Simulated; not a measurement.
# Sr, A15: geometry optimisation

All numbers below come from DFT, revPBE, plane waves (420 eV) with PAW, scalar-relativistic. The PAW files were generated under PBE, with cores re-solved for the functional.

k-point mesh 4×4×4, Fermi-Dirac smearing 0.1 eV, no spin polarisation. Cell and atoms relax.

Starting structure:

```
Sr
1.0
     7.66624    0.00000    0.00000
     0.00000    7.66624    0.00000
     0.00000    0.00000    7.66624
Sr
8
Direct
  0.00000 0.00000 0.00000
  0.50000 0.50000 0.50000
  0.25000 0.00000 0.50000
  0.75000 0.00000 0.50000
  0.50000 0.25000 0.00000
  0.50000 0.75000 0.00000
  0.00000 0.50000 0.25000
  0.00000 0.50000 0.75000
```

Q: What cell does the relaxation end in?

A: Pm-3n with a = 7.747 Å; 58.12 Å³ per atom against 56.32 at the start (3.2 %).

Q: How much energy does the relaxation gain?

A: 2.0 meV per atom.

Path of the relaxation (the plane waves are chosen anew near the end, which can shift the energy a little):

```csv
step,E − E(final) (meV/atom),V (Å³/atom),P (GPa),max force (eV/Å)
0,2.04,56.319,0.36,0.000
1,0.78,57.020,0.22,0.000
2,0.03,58.119,0.01,0.000
3,0.00,58.119,0.01,0.000
```

The revPBE relaxation behind this (8 atoms in its input) took 16 s of wall time on 4 threads of Intel Xeon Platinum 8259CL (Skylake/Cascade Lake), with a peak memory of 0.99 GiB. Launch command: `dft run input.yaml --threads 4 --pin off --max-ram 8192MiB --backend cpu --events-out ev --progress --plain --runs-dir out`. The host was shared, and the program was a development build.
